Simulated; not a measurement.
## ZrTi5C6: balancing the decomposition

Method: DFT PBE, scalar-relativistic, plane waves, PAW. Settings: cutoff 420 eV, Γ-centred meshes spaced at most about 0.3 Å⁻¹, and about 0.25 Å⁻¹ or finer for metals (2π included), Gaussian smearing. No spin polarisation.

Formation energies are uncorrected and refer to the elements' standard structures at the same level.

Temperature and zero-point effects are left out. The reference form of C is held partly by dispersion forces, which this level lacks.

A trial structure of ZrTi5C6 (reached from: Zr and Ti ordered on rock salt sites; relaxed: space group P4/mmm (No. 123), a = 3.124 Å, c = 13.180 Å) has a formation energy of -0.784 eV/atom. At its composition the lowest mixture among the elements and 10 reference phases computed alike (others may be missing) consists of these:

```json
{"phase": "TiC (Fm-3m)", "source": "textbook type", "ΔE_f (eV/atom)": "-0.831"}
{"phase": "ZrC (Fm-3m)", "source": "textbook type", "ΔE_f (eV/atom)": "-0.858"}
```

Question: Write the balanced decomposition and find its energy per atom, per formula unit and per mole of formula units.

Answer: Balancing Zr, Ti and C gives ZrTi5C6 → 5 TiC + ZrC. The left side holds 12 atoms, and the products take 10/12 (TiC) and 2/12 (ZrC) of them. The mixture therefore lies at 10/12 × (-0.831) + 2/12 × (-0.858) = -0.836 eV/atom. The reaction energy is -0.836 − (-0.784) = -0.052 eV/atom. Times 12 atoms that is -0.624 eV per ZrTi5C6, and times 96.485 it is -60 kJ per mole of ZrTi5C6. Decomposition is downhill, so the trial structure is unstable against this mixture.
